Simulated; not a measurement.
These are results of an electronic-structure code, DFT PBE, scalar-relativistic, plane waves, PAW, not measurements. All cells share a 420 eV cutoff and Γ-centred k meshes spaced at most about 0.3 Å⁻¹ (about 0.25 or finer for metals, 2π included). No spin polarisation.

Temperature and zero-point effects are left out.

Two relaxed structures of Sb3S2:

A.

```yaml
crystal:
  lattice:
    - [2.02112, 1.16689, 9.34346]
    - [-2.02112, 1.16689, 9.34346]
    - [0.00000, -2.33378, 9.34346]
  atoms:
    - { symbol: Sb, position: [0.00000, 0.00000, 0.00000] }
    - { symbol: Sb, position: [0.19662, 0.19662, 0.19662] }
    - { symbol: Sb, position: [0.80338, 0.80338, 0.80338] }
    - { symbol: S, position: [0.38754, 0.38754, 0.38754] }
    - { symbol: S, position: [0.61247, 0.61247, 0.61247] }
```

B.

```yaml
crystal:
  lattice:
    - [3.27879, 1.89301, 4.56658]
    - [-3.27879, 1.89301, 4.56658]
    - [0.00000, -3.78603, 4.56658]
  atoms:
    - { symbol: Sb, position: [0.25564, 0.79987, 0.25564] }
    - { symbol: Sb, position: [0.25564, 0.25564, 0.79987] }
    - { symbol: Sb, position: [0.79987, 0.25564, 0.25564] }
    - { symbol: S, position: [0.29779, 0.29779, 0.29779] }
    - { symbol: S, position: [0.95891, 0.95891, 0.95891] }
```

Problem. Which would you expect to be lower, and how large is the difference?

Solution. A is lower, by 0.32 eV/atom. A has the anti-tetradymite type, space group R-3m (No. 166), 26.4 Å³/atom and no gap on its mesh; B has space group R3m (No. 160), 34.0 Å³/atom and no gap. Counting S atoms around Sb (those within 1.25 times the shortest such distance or 1.15 times the sum of covalent radii, 1.27 where that leaves under three; a plus sign parts nearer from farther groups; the shortest distance is added where it exceeds 1.18 times the sum of covalent radii; a slash parts the counts of unlike sites), A has Sb 3 from 3.3 Å/6 and B has Sb 2+1. A holds Sb–Sb nets (shortest 2.88 Å); B holds Sb–Sb units of three or more atoms (shortest 2.99 Å). In A, Sb on a site of symmetry -3m has 6 S at 2.78 Å; Sb on a site of symmetry 3m is surrounded by 3 Sb at 2.88 Å and 3 S at 3.29 Å; S is surrounded by 3 Sb at 2.78 Å and 3 Sb at 3.29 Å. In B, Sb has 1 S at 2.63 Å, 1 S at 2.81 Å, 2 Sb at 2.99 Å and 1 S at 3.17 Å; S on its first site is surrounded by 3 Sb at 2.81 Å and 3 Sb at 3.17 Å; S on its second site has 3 Sb at 2.63 Å. Both come from invented guesses.

No dispersion correction is applied, so the spacing and binding between layers, chains or molecules are poorly described (R3m), and this can change margins and order among such cells. These runs have no spin–orbit coupling, which can matter for Sb. In R-3m, R3m an odd number of electrons in the primitive cell allows no gap without spin; a larger cell or a magnetic state could open one. Cells relaxed within their symmetry can be saddle points.
